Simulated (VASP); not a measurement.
SnS2, 3 atoms in the cell. The cell holds a slab with vacuum, 3 atoms: a = 3.671 Å, b = 3.671 Å, c = 29.688 Å, α = 90.00°, β = 90.00°, γ = 120.00°. The cell was built by a generator and needn't be a form met in nature.

```yaml
Program: VASP 6.6.1
Task: single point
Functional: PBE
Potentials_or_basis: VASP PAW PBE potentials, release 64 (Sn_d, S)
Cutoff: 520 eV
k_mesh: 6 × 6 × 1
Occupations: gaussian, width 0.01 eV
Spin: no spin polarisation
Dipole_correction: yes
Further_INCAR_settings: ALGO = Normal; EDIFF = 1e-06; NBANDS = 20
```

Potentials or basis: VASP PAW PBE potentials, release 64 (Sn_d, S).

Launch:

```console
$ cat potpaw_PBE.64/Sn_d/POTCAR potpaw_PBE.64/S/POTCAR > POTCAR
$ mpirun -np 1 vasp_std > vasp.out
```

Hardware: 1 thread of AMD EPYC 9R45 96-Core Processor (Zen 5) (shared host).

**Question.** How long does it take, and how much memory?

**Answer.** Run time: 48 s on 1 thread of AMD EPYC 9R45 96-Core Processor (Zen 5), with other jobs on the host, peak memory 0.39 GiB. Counts: scf iterations 22, k points 7.
